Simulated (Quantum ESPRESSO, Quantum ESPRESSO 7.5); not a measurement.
# H on fcc sites of Pt(111): a series in the coverage

Aim: how the results for H on fcc sites of Pt(111) change with the coverage.

Program: Quantum ESPRESSO 7.5. Level of theory: plane-wave DFT, PBE, GBRV ultrasoft pseudopotentials. Results are calculated unless marked as measured.

## Step 1: Set-up

The structure is cubic, space group Fm-3m (No. 225). Conventional cell: a = 3.920 Å, b = 3.920 Å, c = 3.920 Å, α = 90.00°, β = 90.00°, γ = 90.00°. Nearest to Pt lie 12 Pt at 2.77 Å.

Set-up: Slabs of 3 layers, covered on the upper face; adsorbates and the top layer relax in a periodic cell, the rest is held (the clean slab relaxes both outer layers); a run under open boundaries (ESM, bc1) gives both vacuum levels. Cells of one to 9 surface sites carry the coverages, on meshes of like density; cold smearing of 0.02 Ry. The slabs take the lattice constants of the bulk relaxed by the same program.

Members 0.1667, 0.25, 0.3333, 0.5 and 0.6667 took the same steps and show in the table alone.

## Step 2: Relaxing cell and ions of the reference

The bulk crystal is relaxed in cell and atoms; the members are built on its lattice constants.

ref.vc.in

```
&control
  prefix = 'ref.vc'
  outdir = './out'
  pseudo_dir = './pseudo'
  nstep = 40
  forc_conv_thr = 0.0003
  calculation = 'vc-relax'
/
&system
  ibrav = 0
  nat = 1
  ntyp = 1
  ecutwfc = 50
  ecutrho = 250
  occupations = 'smearing'
  smearing = 'mv'
  degauss = 0.02
/
&electrons
  conv_thr = 1e-09
  mixing_beta = 0.4
  electron_maxstep = 120
/
&ions
/
&cell
  press_conv_thr = 0.3
/
ATOMIC_SPECIES
  Pt  195.0840  pt_pbe_v1.4.uspp.F.UPF
CELL_PARAMETERS angstrom
  0.00000000000000 1.96000000000000 1.96000000000000
  1.96000000000000 0.00000000000000 1.96000000000000
  1.96000000000000 1.96000000000000 0.00000000000000
ATOMIC_POSITIONS crystal
  Pt  0.000000000000 0.000000000000 0.000000000000
K_POINTS automatic
  18 18 18 0 0 0
```

Run with:

```console
OMP_NUM_THREADS=1 mpirun -n 16 pw.x -nk 16 -in ref.vc.in > ref.vc.out
```

What it wrote:

```text
Program PWSCF v.7.5 starts
[citation notice left out]

     Parallel version (MPI & OpenMP), running on      16 processor cores
     Number of MPI processes:                16
     Threads/MPI process:                     1

     MPI processes distributed on     1 nodes
[...]
Current dimensions of program PWSCF are:
     Max number of different atomic species (ntypx) = 10
     Max number of k-points (npk) =  40000
     Max angular momentum in pseudopotentials (lmaxx) =  4
     Message from routine setup:
     using ibrav=0 with symmetry is DISCOURAGED, use correct ibrav instead

     K-points division:     npool     =      16
     Subspace diagonalization in iterative solution of the eigenvalue problem:
     a serial algorithm will be used

     G-vector sticks info
     --------------------
     sticks:   dense  smooth     PW     G-vecs:    dense   smooth      PW
     Sum         475     379    121                 6855     4909     941

     Using Slab Decomposition

     bravais-lattice index     =            0
     lattice parameter (alat)  =       5.2381  a.u.
     unit-cell volume          =     101.6237 (a.u.)^3
     number of atoms/cell      =            1
     number of atomic types    =            1
     number of electrons       =        16.00
     number of Kohn-Sham states=           12
     kinetic-energy cutoff     =      50.0000  Ry
     charge density cutoff     =     250.0000  Ry
     scf convergence threshold =      1.0E-09
     mixing beta               =       0.4000
     number of iterations used =            8  plain     mixing
     energy convergence thresh.=      1.0E-04
     force convergence thresh. =      3.0E-04
     press convergence thresh. =      3.0E-01
     Exchange-correlation=  SLA  PW   PBX  PBC
                           (   1   4   3   4   0   0   0)
     nstep                     =           40

     celldm(1)=   5.238054  celldm(2)=   0.000000  celldm(3)=   0.000000
     celldm(4)=   0.000000  celldm(5)=   0.000000  celldm(6)=   0.000000

     crystal axes: (cart. coord. in units of alat)
               a(1) = (   0.000000   0.707107   0.707107 )
               a(2) = (   0.707107   0.000000   0.707107 )
               a(3) = (   0.707107   0.707107   0.000000 )

     reciprocal axes: (cart. coord. in units 2 pi/alat)
               b(1) = ( -0.707107  0.707107  0.707107 )
               b(2) = (  0.707107 -0.707107  0.707107 )
               b(3) = (  0.707107  0.707107 -0.707107 )

     PseudoPot. # 1 for Pt read from file:
     ./pseudo/pt_pbe_v1.4.uspp.F.UPF
     Pseudo is Ultrasoft + core correction, Zval = 16.0
     Generated by new atomic code, or converted to UPF format
     Using radial grid of  985 points,  6 beta functions with:
                l(1) =   0
                l(2) =   0
                l(3) =   1
                l(4) =   1
                l(5) =   2
                l(6) =   2
     Q(r) pseudized with  8 coefficients,  rinner =    1.300   1.300   1.300
                                                       1.300   1.300

     atomic species   valence    mass     pseudopotential
     Pt               16.00   195.08400     Pt( 1.00)

     48 Sym. Ops., with inversion, found

   Cartesian axes

     site n.     atom                  positions (alat units)
         1        Pt     tau(   1) = (   0.0000000   0.0000000   0.0000000  )

     number of k points=   195  Marzari-Vanderbilt smearing, width (Ry)=  0.0200

     Number of k-points >= 100: set verbosity='high' to print them.

     Dense  grid:     6855 G-vectors     FFT dimensions: (  27,  27,  27)

     Smooth grid:     4909 G-vectors     FFT dimensions: (  24,  24,  24)

     Estimated max dynamical RAM per process >       9.81 MB

     Estimated total dynamical RAM >     131.87 MB

     Initial potential from superposition of free atoms

     starting charge      15.5000, renormalised to      16.0000

     negative rho (up, down):  1.911E-01 0.000E+00
     Starting wfcs are   12 randomized atomic wfcs

     total cpu time spent up to now is        0.5 secs

     per-process dynamical memory:    13.1 Mb

     Self-consistent Calculation

     iteration #  1     ecut=    50.00 Ry     beta= 0.40
     Davidson diagonalization with overlap
     ethr =  1.00E-02,  avg # of iterations =  4.5

     negative rho (up, down):  1.811E-01 0.000E+00

     total cpu time spent up to now is        0.6 secs

     total energy              =    -210.60362948 Ry
     estimated scf accuracy    <       0.72127364 Ry

     iteration #  2     ecut=    50.00 Ry     beta= 0.40
[...]
negative rho (up, down):  1.793E-01 0.000E+00

[...]
total energy              =    -210.69056060 Ry
     estimated scf accuracy    <       0.02212706 Ry

     iteration #  3     ecut=    50.00 Ry     beta= 0.40
[...]
negative rho (up, down):  1.786E-01 0.000E+00

[...]
total energy              =    -210.69495382 Ry
     estimated scf accuracy    <       0.00117434 Ry

     iteration #  4     ecut=    50.00 Ry     beta= 0.40
[...]
negative rho (up, down):  1.785E-01 0.000E+00

[...]
total energy              =    -210.69500286 Ry
     estimated scf accuracy    <       0.00039552 Ry

     iteration #  5     ecut=    50.00 Ry     beta= 0.40
[...]
negative rho (up, down):  1.785E-01 0.000E+00

[...]
total energy              =    -210.69509004 Ry
     estimated scf accuracy    <       0.00000087 Ry

     iteration #  6     ecut=    50.00 Ry     beta= 0.40
[...]
negative rho (up, down):  1.785E-01 0.000E+00

[...]
total energy              =    -210.69509062 Ry
     estimated scf accuracy    <       0.00000013 Ry

     iteration #  7     ecut=    50.00 Ry     beta= 0.40
[...]
negative rho (up, down):  1.785E-01 0.000E+00

[...]
total energy              =    -210.69509070 Ry
     estimated scf accuracy    <       0.00000002 Ry

     iteration #  8     ecut=    50.00 Ry     beta= 0.40
[...]
negative rho (up, down):  1.785E-01 0.000E+00

[...]
End of self-consistent calculation

     Number of k-points >= 100: set verbosity='high' to print the bands.

     the Fermi energy is    22.6278 ev

!    total energy              =    -210.69509073 Ry
     estimated scf accuracy    <          5.3E-11 Ry
     smearing contrib. (-TS)   =      -0.00048502 Ry
[...]
The total energy is F=E-TS. E is the sum of the following terms:
     one-electron contribution =     -23.57638333 Ry
     hartree contribution      =      25.64344746 Ry
     xc contribution           =     -56.88086290 Ry
     ewald contribution        =    -155.88174142 Ry

     convergence has been achieved in   6 iterations

     negative rho (up, down):  1.794E-01 0.000E+00

     Forces acting on atoms (cartesian axes, Ry/au):

     atom    1 type  1   force =     0.00000000    0.00000000    0.00000000

     Total force =     0.000000     Total SCF correction =     0.000000

     Computing stress (Cartesian axis) and pressure

     negative rho (up, down):  1.794E-01 0.000E+00
          total   stress  (Ry/bohr**3)                   (kbar)     P=      -34.31
  -0.00023321   0.00000000  -0.00000000          -34.31        0.00       -0.00
   0.00000000  -0.00023321   0.00000000            0.00      -34.31        0.00
  -0.00000000   0.00000000  -0.00023321           -0.00        0.00      -34.31

     Energy error            =      9.6E-04 Ry
     Gradient error          =      0.0E+00 Ry/Bohr
     Cell gradient error     =      3.4E+01 kbar

     number of scf cycles    =   2
     number of bfgs steps    =   1

     enthalpy           old  =    -210.6950907321 Ry
     enthalpy           new  =    -210.6960546893 Ry

     CASE: enthalpy          _new < enthalpy          _old

     new trust radius        =       0.0089622723 bohr
     new conv_thr            =            1.0E-11 Ry

     new unit-cell volume =    105.33899 a.u.^3 (    15.60963 Ang^3 )
     density =     20.75287 g/cm^3

CELL_PARAMETERS (angstrom)
   0.000000000   1.983600381   1.983600381
   1.983600381   0.000000000   1.983600381
   1.983600381   1.983600381   0.000000000

ATOMIC_POSITIONS (crystal)
Pt               0.0000000000        0.0000000000        0.0000000000

[...]
NEW-OLD atomic charge density approx. for the potential
     New effective cutoffs (rho, wfc):  243.74   48.81

     negative rho (up, down):  1.791E-01 0.000E+00

     total cpu time spent up to now is        2.4 secs

     per-process dynamical memory:    14.5 Mb

     Self-consistent Calculation

     iteration #  1     ecut=    50.00 Ry     beta= 0.40
     Davidson diagonalization with overlap
     ethr =  1.00E-06,  avg # of iterations =  3.1

     Threshold (ethr) on eigenvalues was too large:
     Diagonalizing with lowered threshold

     Davidson diagonalization with overlap
     ethr =  8.96E-08,  avg # of iterations =  1.0

     negative rho (up, down):  1.792E-01 0.000E+00

     total cpu time spent up to now is        2.7 secs

     total energy              =    -210.69622846 Ry
     estimated scf accuracy    <       0.00001411 Ry

[...]
iteration #  6     ecut=    50.00 Ry     beta= 0.40
[...]
negative rho (up, down):  1.792E-01 0.000E+00

[...]
End of self-consistent calculation

     Number of k-points >= 100: set verbosity='high' to print the bands.

     the Fermi energy is    21.5581 ev

!    total energy              =    -210.69623111 Ry
     estimated scf accuracy    <          5.0E-12 Ry
     smearing contrib. (-TS)   =      -0.00050585 Ry
     internal energy E=F+TS    =    -210.69572526 Ry

     The total energy is F=E-TS. E is the sum of the following terms:
     one-electron contribution =     -22.58128545 Ry
     hartree contribution      =      25.34128287 Ry
     xc contribution           =     -56.89486388 Ry
     ewald contribution        =    -156.56085879 Ry

     convergence has been achieved in   6 iterations

     negative rho (up, down):  1.792E-01 0.000E+00

     Forces acting on atoms (cartesian axes, Ry/au):

     atom    1 type  1   force =     0.00000000    0.00000000    0.00000000

     Total force =     0.000000     Total SCF correction =     0.000000

     Computing stress (Cartesian axis) and pressure

     negative rho (up, down):  1.792E-01 0.000E+00
          total   stress  (Ry/bohr**3)                   (kbar)     P=       -2.74
  -0.00001860   0.00000000   0.00000000           -2.74        0.00        0.00
   0.00000000  -0.00001860  -0.00000000            0.00       -2.74       -0.00
  -0.00000000  -0.00000000  -0.00001860           -0.00       -0.00       -2.74

     Energy error            =      1.8E-04 Ry
     Gradient error          =      0.0E+00 Ry/Bohr
     Cell gradient error     =      2.7E+00 kbar

     number of scf cycles    =   3
     number of bfgs steps    =   2

     enthalpy           old  =    -210.6960546893 Ry
     enthalpy           new  =    -210.6962311117 Ry

     CASE: enthalpy          _new < enthalpy          _old

     new trust radius        =       0.0007675679 bohr
     new conv_thr            =            1.0E-11 Ry

     new unit-cell volume =    105.22086 a.u.^3 (    15.59212 Ang^3 )
     density =     20.77617 g/cm^3

CELL_PARAMETERS (angstrom)
   0.000000000   1.982858650   1.982858650
   1.982858650   0.000000000   1.982858650
   1.982858650   1.982858650   0.000000000

ATOMIC_POSITIONS (crystal)
Pt               0.0000000000        0.0000000000        0.0000000000

[...]
NEW-OLD atomic charge density approx. for the potential
     New effective cutoffs (rho, wfc):  243.92   48.85

     negative rho (up, down):  1.792E-01 0.000E+00

     total cpu time spent up to now is        3.3 secs

     per-process dynamical memory:    14.5 Mb

[...]
!    total energy              =    -210.69623216 Ry
[...]
Total force =     0.000000     Total SCF correction =     0.000000
[...]
Self-consistent Calculation

     iteration #  1     ecut=    50.00 Ry     beta= 0.40
     Davidson diagonalization with overlap
     ethr =  1.00E-06,  avg # of iterations = 11.3

     negative rho (up, down):  1.818E-01 0.000E+00

     total cpu time spent up to now is        4.4 secs

     total energy              =    -210.59035626 Ry
     estimated scf accuracy    <       0.77193315 Ry

[...]
iteration #  9     ecut=    50.00 Ry     beta= 0.40
[...]
negative rho (up, down):  1.791E-01 0.000E+00

[...]
End of self-consistent calculation

     Number of k-points >= 100: set verbosity='high' to print the bands.

     the Fermi energy is    21.5909 ev

!    total energy              =    -210.69627106 Ry
     estimated scf accuracy    <          2.6E-12 Ry
     smearing contrib. (-TS)   =      -0.00050511 Ry
     internal energy E=F+TS    =    -210.69576595 Ry

     The total energy is F=E-TS. E is the sum of the following terms:
     one-electron contribution =     -22.49567598 Ry
     hartree contribution      =      25.31542767 Ry
     xc contribution           =     -56.89609389 Ry
     ewald contribution        =    -156.61942375 Ry

     convergence has been achieved in   9 iterations

     negative rho (up, down):  1.791E-01 0.000E+00

     Forces acting on atoms (cartesian axes, Ry/au):

     atom    1 type  1   force =     0.00000000    0.00000000    0.00000000

     Total force =     0.000000     Total SCF correction =     0.000000

     Computing stress (Cartesian axis) and pressure

     negative rho (up, down):  1.791E-01 0.000E+00
          total   stress  (Ry/bohr**3)                   (kbar)     P=        0.64
   0.00000435  -0.00000000  -0.00000000            0.64       -0.00       -0.00
  -0.00000000   0.00000435  -0.00000000           -0.00        0.64       -0.00
  -0.00000000  -0.00000000   0.00000435           -0.00       -0.00        0.64

[...]
=------------------------------------------------------------------------------=
   JOB DONE.
=------------------------------------------------------------------------------=
```

It took 6 s on 16 MPI ranks of Arm Neoverse V2, shared host; peak memory 0.75 GiB.

Relaxation path:

| step | energy less that of the first step (eV) | largest force (eV/Å) | volume (Å³) |
| --- | --- | --- | --- |
| 1 | 0.0000 | 0.0000 | 15.06 |
| 2 | -0.0131 | 0.0000 | 15.81 |
| 3 | -0.0155 | 0.0000 | 15.61 |
| 4 | -0.0155 | 0.0000 | 15.59 |
| 5 | -0.0161 | 0.0000 | 15.59 |

| conventional cell, symmetrised | before | after | change |
| --- | --- | --- | --- |
| a (Å) | 3.920 | 3.966 | +1.2 % |
| b (Å) | 3.920 | 3.966 | +1.2 % |
| c (Å) | 3.920 | 3.966 | +1.2 % |
| volume (Å³/atom) | 15.06 | 15.59 | +3.5 % |

Final coordinates:

```
Pt
1.0
     0.00000    1.98286    1.98286
     1.98286    0.00000    1.98286
     1.98286    1.98286    0.00000
Pt
1
Direct
  0.00000 0.00000 0.00000
```

 The last row is no step: it is a fresh SCF in the final cell with a new plane-wave basis, -1 meV from the row before.

Numbers from this step:

- free energy: -2866.6688 eV
- Fermi energy: 21.59 eV

[end of part 1 of 9]

[Logs are printed without paths, hosts, clocks, repeated set-up lines and the standing remarks that a program may print on its own settings, such as how far it seeks lower states.]

[Hosts, paths, dates, database ids (printed as entryN), source tags and the programs' standing remarks are cut or masked in the printed files.]

[Maps of the electrostatic potential energy from the unnamed code leave out the sawtooth potential of an applied field or a dipole correction, so their vacuum need not be flat; planar profiles and work functions include it.]
